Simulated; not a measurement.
Relaxed free-standing sheet of Nb2S2N (a trial structure of the M2XT2 hcp type):

```yaml
crystal:
  lattice:
    - [3.13075, 0.00000, 0.00000]
    - [-1.56537, 2.71131, 0.00000]
    - [0.00000, 0.00000, 36.11224]
  periodic: [true, true, false]
  atoms:
    - { symbol: Nb, position: [0.33333, 0.66667, 0.50702] }
    - { symbol: Nb, position: [0.66667, 0.33333, 0.43449] }
    - { symbol: N, position: [0.00000, 0.00000, 0.47075] }
    - { symbol: S, position: [0.00000, 0.00000, 0.55289] }
    - { symbol: S, position: [0.00000, 0.00000, 0.38862] }
```

Method: DFT PBE+D3(BJ), scalar-relativistic, plane waves, PAW. Plane waves to 420 eV, a k mesh through Γ of 15×15×1 on the computed 5-atom cell and Gaussian smearing (0.10 eV); no spin polarisation. The sheet is isolated along c (Coulomb cut-off).

```
Band gap on the sampled k points : none (metal)
Work function                    : 5.66 eV
Bader charges (e)                : Nb1 1.56, Nb2 1.56, N3 -1.64, S4 -0.74, S5 -0.74
```

Path Γ–M–K–Γ, 16 steps a segment; levels in eV from the Fermi level, bands counted among those of the PAW valence electrons:

| k (1/Å) | point | band 19 | band 20 | band 21 | band 22 | band 23 | band 24 |
| --- | --- | --- | --- | --- | --- | --- | --- |
| 0.000 | Γ | -1.30 | -1.30 | -0.66 | 0.59 | 0.59 | 1.03 |
| 0.072 |  | -1.35 | -1.32 | -0.65 | 0.48 | 0.61 | 1.16 |
| 0.145 |  | -1.49 | -1.38 | -0.61 | 0.27 | 0.66 | 1.40 |
| 0.217 |  | -1.66 | -1.47 | -0.56 | 0.03 | 0.72 | 1.67 |
| 0.290 |  | -1.82 | -1.54 | -0.53 | -0.21 | 0.79 | 1.93 |
| 0.362 |  | -1.92 | -1.60 | -0.66 | -0.32 | 0.86 | 2.13 |
| 0.434 |  | -1.97 | -1.64 | -0.95 | -0.28 | 0.96 | 2.11 |
| 0.507 |  | -1.97 | -1.66 | -1.24 | -0.23 | 1.10 | 1.99 |
| 0.579 |  | -1.96 | -1.67 | -1.48 | -0.19 | 1.27 | 1.93 |
| 0.652 |  | -1.95 | -1.68 | -1.63 | -0.16 | 1.49 | 1.94 |
| 0.724 |  | -1.96 | -1.69 | -1.68 | -0.14 | 1.75 | 2.02 |
| 0.797 |  | -1.97 | -1.68 | -1.66 | -0.10 | 2.02 | 2.17 |
| 0.869 |  | -2.00 | -1.64 | -1.62 | -0.04 | 2.30 | 2.34 |
| 0.941 |  | -2.04 | -1.59 | -1.58 | 0.04 | 2.51 | 2.55 |
| 1.014 |  | -2.06 | -1.55 | -1.54 | 0.12 | 2.63 | 2.76 |
| 1.086 |  | -2.08 | -1.53 | -1.51 | 0.18 | 2.68 | 2.91 |
| 1.159 | M | -2.09 | -1.52 | -1.50 | 0.21 | 2.68 | 2.97 |
| 1.200 |  | -2.06 | -1.59 | -1.44 | 0.21 | 2.69 | 2.87 |
| 1.242 |  | -2.03 | -1.70 | -1.39 | 0.23 | 2.72 | 2.77 |
| 1.284 |  | -2.01 | -1.82 | -1.35 | 0.25 | 2.68 | 2.77 |
| 1.326 |  | -2.01 | -1.97 | -1.32 | 0.28 | 2.59 | 2.82 |
| 1.368 |  | -2.13 | -2.03 | -1.28 | 0.30 | 2.52 | 2.88 |
| 1.410 |  | -2.30 | -2.07 | -1.25 | 0.31 | 2.45 | 2.93 |
| 1.451 |  | -2.48 | -2.12 | -1.20 | 0.31 | 2.38 | 2.89 |
| 1.493 |  | -2.66 | -2.19 | -1.15 | 0.30 | 2.32 | 2.85 |
| 1.535 |  | -2.83 | -2.26 | -1.08 | 0.28 | 2.27 | 2.80 |
| 1.577 |  | -2.96 | -2.33 | -1.00 | 0.24 | 2.21 | 2.74 |
| 1.619 |  | -3.07 | -2.41 | -0.91 | 0.19 | 2.17 | 2.67 |
| 1.660 |  | -3.13 | -2.48 | -0.80 | 0.13 | 2.14 | 2.59 |
| 1.702 |  | -3.16 | -2.53 | -0.68 | 0.05 | 2.13 | 2.50 |
| 1.744 |  | -3.17 | -2.57 | -0.54 | -0.04 | 2.15 | 2.42 |
| 1.786 |  | -3.18 | -2.60 | -0.41 | -0.15 | 2.19 | 2.33 |
| 1.828 | K | -3.18 | -2.61 | -0.28 | -0.28 | 2.25 | 2.25 |
| 1.911 |  | -3.17 | -2.58 | -0.55 | -0.04 | 2.11 | 2.45 |
| 1.995 |  | -3.09 | -2.52 | -0.85 | 0.11 | 2.00 | 2.69 |
| 2.079 |  | -2.93 | -2.43 | -1.14 | 0.16 | 1.89 | 2.92 |
| 2.162 |  | -2.72 | -2.34 | -1.40 | 0.12 | 1.78 | 3.08 |
| 2.246 |  | -2.50 | -2.23 | -1.60 | 0.04 | 1.68 | 3.11 |
| 2.329 |  | -2.29 | -2.10 | -1.73 | -0.06 | 1.60 | 2.91 |
| 2.413 |  | -2.10 | -1.93 | -1.77 | -0.15 | 1.55 | 2.54 |
| 2.497 |  | -1.95 | -1.80 | -1.68 | -0.23 | 1.56 | 2.13 |
| 2.580 |  | -1.85 | -1.73 | -1.45 | -0.29 | 1.58 | 1.80 |
| 2.664 |  | -1.80 | -1.66 | -1.15 | -0.34 | 1.34 | 1.87 |
| 2.748 |  | -1.79 | -1.60 | -0.81 | -0.40 | 1.09 | 2.09 |
| 2.831 |  | -1.80 | -1.56 | -0.46 | -0.45 | 0.91 | 2.09 |
| 2.915 |  | -1.73 | -1.49 | -0.53 | -0.11 | 0.78 | 1.79 |
| 2.998 |  | -1.54 | -1.41 | -0.60 | 0.20 | 0.69 | 1.48 |
| 3.082 |  | -1.36 | -1.33 | -0.64 | 0.45 | 0.62 | 1.19 |
| 3.166 | Γ | -1.30 | -1.30 | -0.66 | 0.59 | 0.59 | 1.03 |

Spin polarisation was left out, and a magnetic state may lie lower.

Timing: the PBE+D3(BJ) single point behind this (5 atoms in its input) needed 58 s on one thread (processor not recorded). The program was a development build.
